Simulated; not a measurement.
# LuRh2Si2 in the ThCr2Si2-type structure

Computed with an electronic-structure code (plane waves, PAW, 420 eV cutoff): PBE, scalar-relativistic, no spin polarisation, 10×10×10 k-mesh, Gaussian smearing of 0.05 eV. The datasets are the program's generated set soft_2.

```
Lu Rh Si
1.0
    -2.01532    2.01532    4.95614
     2.01532   -2.01532    4.95614
     2.01532    2.01532   -4.95614
Lu Rh Si
1 2 2
Direct
  0.00000 0.00000 0.00000
  0.75000 0.25000 0.50000
  0.25000 0.75000 0.50000
  0.37975 0.37975 0.00000
  0.62025 0.62025 0.00000
```

The Crystallography Open Database holds a cell of this formula and space group, from which this one stands far in volume, proportions or bonds. The database's entry of this formula in the relaxed cell's space group, I4/mmm, has axes of 4.005 × 4.005 × 9.830 Å and 15.77 Å³/atom (2000), the relaxed one 4.031 × 4.031 × 9.912 Å and 16.10.

Cell and atoms are those of this level's equilibrium.

The cell has space group I4/mmm (read at 0.01 Å). In it the stress is 0.01, 0.01, -0.02, 0.00, 0.00, 0.00 GPa and the largest force component 0.001 eV/Å. Each change below starts from this cell, without further relaxation. Stress is in GPa, positive in compression, in the order xx, yy, zz, yz, xz, xy; energies are counted from the cell above and are free energies with the smearing's entropy, which match forces and stress in a metal.

Q: One atom was moved along a Cartesian axis, and these forces appeared. Which atom, and about how far?
```
atom  Fx (eV/Å)     Fy      Fz
 Lu1      0.000  0.000   0.231
 Rh2      0.000  0.000   0.650
 Rh3      0.000  0.000   0.650
 Si4      0.000  0.000  -3.583
 Si5      0.000  0.000   2.052
```

A: Atom 4 (Si) is moved by 0.20 Å along z; the energy changes by 342.7 meV per cell.

Q: What happens when atom 4 (Si) is moved by 0.05 Å along x?

A: The energy changes by 12.6 meV per cell, and the force on it along the shift is -0.506 eV/Å (−F/u = 10.11 eV/Å²). Stress: 0.13, 0.03, 0.05, 0.00, -0.70, 0.00.
```
atom  Fx (eV/Å)     Fy      Fz
 Lu1      0.100  0.000   0.004
 Rh2      0.035  0.000   0.003
 Rh3      0.358  0.000  -0.028
 Si4     -0.506  0.000   0.022
 Si5      0.013  0.000  -0.001
```
In a harmonic crystal the energy would rise by −½F·u = ½ × 10.11 × 0.05² eV = 12.6 meV, which matches.

Q: What stress follows from an engineering strain of -2 % in yz, atoms carried along?

A: 0.03, 0.14, 0.03, 2.07, 0.00, 0.00 GPa; the energy changes by 10.4 meV per cell.
| atom | Fx (eV/Å) | Fy | Fz |
| --- | --- | --- | --- |
| Lu1 | 0.000 | 0.000 | 0.000 |
| Rh2 | 0.000 | -0.160 | -0.009 |
| Rh3 | 0.000 | 0.160 | 0.009 |
| Si4 | 0.000 | 0.141 | 0.006 |
| Si5 | 0.000 | -0.141 | -0.006 |
The change of the stress over the strain gives a clamped-atom stiffness of about 104 GPa for this component.
In a harmonic crystal the energy would rise by V(½Cε² − σ₀ε), with σ₀ the stress of the unstrained cell, = 10.4 meV, which matches.

Q: What stress follows from an engineering strain of 3 % in yy, atoms carried along?

A: -3.45, -7.19, -2.96, 0.00, 0.00, 0.00 GPa; the energy changes by 55.7 meV per cell.
```
atom  Fx (eV/Å)     Fy      Fz
 Lu1      0.000  0.000   0.000
 Rh2      0.000  0.000   0.081
 Rh3      0.000  0.000  -0.081
 Si4      0.000  0.000  -0.253
 Si5      0.000  0.000   0.253
```
The change of the stress over the strain gives a clamped-atom stiffness of about 240 GPa for this component, a secant value that lies under the elastic constant in tension and over it in compression, by several per cent for each per cent of strain.
In a harmonic crystal the energy would rise by V(½Cε² − σ₀ε), with σ₀ the stress of the unstrained cell, = 54.1 meV, which matches.

Q: All atoms and the cell are disturbed at random:
```
CELL_PARAMETERS angstrom
-2.05873 1.97587 4.92342
1.98699 -1.99629 4.90255
2.05767 1.99523 -4.93172
ATOMIC_POSITIONS crystal
Lu 0.00077 0.00107 0.00424
Rh 0.75010 0.25435 0.51191
Rh 0.24384 0.75549 0.50232
Si 0.37944 0.37919 0.98647
Si 0.62585 0.60990 0.99506
```
Give the energy change, the stress and the forces.

A: 130.3 meV per cell; stress 1.84, 3.94, 4.29, 1.82, 0.92, 0.09 GPa.
```
atom  Fx (eV/Å)      Fy      Fz
 Lu1     -0.191  -0.059   0.055
 Rh2     -0.569  -0.574   0.507
 Rh3     -0.413   0.691   0.417
 Si4      0.534   0.370  -1.090
 Si5      0.639  -0.428   0.110
```

Q: All atoms and the cell are disturbed at random:
```
CELL_PARAMETERS angstrom
-2.05021 2.03985 4.95426
2.10248 -2.00000 4.95931
2.02553 1.97531 -4.93806
ATOMIC_POSITIONS crystal
Lu 0.95635 0.00480 0.98344
Rh 0.77355 0.27995 0.55836
Rh 0.24206 0.74912 0.47862
Si 0.40153 0.31565 0.95521
Si 0.62651 0.65047 0.02438
```
Give the energy change, the stress and the forces.

A: 812.7 meV per cell; stress 1.58, 1.75, 0.70, 1.70, 0.97, 1.54 GPa.
```tsv
atom	Fx (eV/Å)	Fy	Fz
Lu1	-0.795	0.824	0.964
Rh2	-1.921	-1.454	0.345
Rh3	-0.307	1.694	-0.819
Si4	2.966	-0.648	0.236
Si5	0.056	-0.416	-0.726
```

No spin–orbit coupling, a notable omission for heavy elements. The cell is a metal with an odd number of electrons, and spin polarisation wasn't tried.

Cost: 7 timed runs behind this (PBE single point; inputs of 5 atoms) needed 12 to 59 s of wall time each (median 25 s), on 4 threads of Arm Neoverse V2. Launch command: `dft run input.yaml --threads 4 --pin off --max-ram 7168MiB --backend cpu --events-out ev --progress --plain --runs-dir out`. The hosts were shared with other jobs. The program was a development build.
